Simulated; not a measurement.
## Levels of theory for AlGaO3 (corundum sites, R3c)

All numbers come from an electronic-structure code. No magnetic order. The prototype was imposed, so other structures may be more stable.

Structure: AlGaO3 on the sites of the corundum structure (relaxed group R3c), at its r2SCAN minimum. Space group R3c (No. 161), trigonal; conventional cell a = 4.873 Å, c = 13.186 Å, 9.04 Å³ an atom. Al is surrounded by 6 O at 1.87–1.97 Å; Ga is surrounded by 6 O at 1.91–2.08 Å; O is surrounded by 2 Al at 1.87–1.97 Å and 2 Ga at 1.91–2.08 Å.

```
CELL_PARAMETERS angstrom
2.43648 1.40670 4.39530
-2.43648 1.40670 4.39530
0.00000 -2.81341 4.39530
ATOMIC_POSITIONS crystal
Al 0.85056 0.85056 0.85056
Ga 0.64195 0.64195 0.64195
Al 0.35056 0.35056 0.35056
Ga 0.14195 0.14195 0.14195
O 0.73460 0.45702 0.06586
O 0.95702 0.23460 0.56586
O 0.06586 0.73460 0.45702
O 0.45702 0.06586 0.73460
O 0.56586 0.95702 0.23460
O 0.23460 0.56586 0.95702
```

Relaxed lattice by functional, symmetry kept:
```json
{"functional": "PBE", "k mesh": "6×6×6", "a (Å)": "4.933", "c (Å)": "13.336", "volume (Å³/atom)": "9.37"}
{"functional": "r2SCAN", "k mesh": "6×6×6", "a (Å)": "4.873", "c (Å)": "13.186", "volume (Å³/atom)": "9.04"}
{"functional": "PBEsol", "k mesh": "6×6×6", "a (Å)": "4.888", "c (Å)": "13.200", "volume (Å³/atom)": "9.10"}
```

On this one geometry the levels give:
```
  level  k mesh  gap (eV)      kind            edges  least direct gap (eV)
    PBE   6×6×6      4.07  indirect  Γ–S₀ (0.40) → Γ                   4.16
PBE+SOC   6×6×6      4.07  indirect  Γ–S₀ (0.40) → Γ                   4.16
 r2SCAN   6×6×6      4.81  indirect  Γ–S₀ (0.40) → Γ                   4.90
  HSE06   4×4×4      5.88  indirect  Γ–S₀ (0.40) → Γ                   5.97
   PBE0   4×4×4      6.61  indirect  Γ–S₀ (0.40) → Γ                   6.70
```
PBE: smearing of 0.02 eV; the others have fixed occupations.
Wave cutoffs: 420 eV, 500 eV (r2SCAN).
Points off the special ones are mesh points or PBE's searched band edges, reused at the other levels.

HSE06 gives an indirect gap of 5.88 eV, from Γ–S₀ (0.40 of the way from Γ) to Γ; the least direct gap is 5.97 eV at Γ. Spin-orbit coupling changes the PBE gap by 0.00 eV, to 4.07 eV.

r2SCAN covers 41 % of the step from PBE to HSE06. For gaps to 0.1 eV, spin-orbit coupling (up to 0.01 eV here) can be left out. All these functionals give a gap of the same kind, indirect.

On the PBEsol cell (a = 4.888 Å, c = 13.200 Å), with PBEsol: All optical modes at Γ are real, from 189 to 702 cm⁻¹ without the longitudinal term; this says nothing of other wave vectors. With the long-range field the highest mode reaches 780 cm⁻¹. The electronic dielectric tensor ε∞ is 3.88 along x and y, 3.77 along z. With the ions relaxed, ε⁰ is 11.3 along x and y, 15.5 along z. Born charges, averaged over directions: Al +3.02, Ga +3.22, O -2.08 e. The program notes that the ground state's band table doesn't vouch for all the bands that the response reads.

Only the levels marked +SOC include spin-orbit coupling.

The meshes of the hybrids are coarse, so their gaps aren't converged to the digits shown.

Timing: 9 timed runs behind this needed 6.1 to 69 s of wall time each (median 41 s), on 2 threads of AMD EPYC 7R13 (Zen 3), plus one NVIDIA H100 GPU for 4 of the runs. Of these: PBE band structure, 11 s on 2 threads; r2SCAN single point, 15 s on 2 threads; PBE0 single point, 41 s on one NVIDIA H100 GPU, with 2 threads; HSE06 single point, 42 s on one NVIDIA H100 GPU, with 2 threads; PBE relaxation, 58 s on 2 threads; r2SCAN relaxation, 69 s on 2 threads. Launch command of the longest: `dft run input.yaml --threads 2 --pin off --max-ram 29491MiB --backend cpu --events-out ev --progress --plain --runs-dir out`. The times give a sense of scale, and aren't a controlled comparison. The hosts were shared with other jobs. The program was a development build.
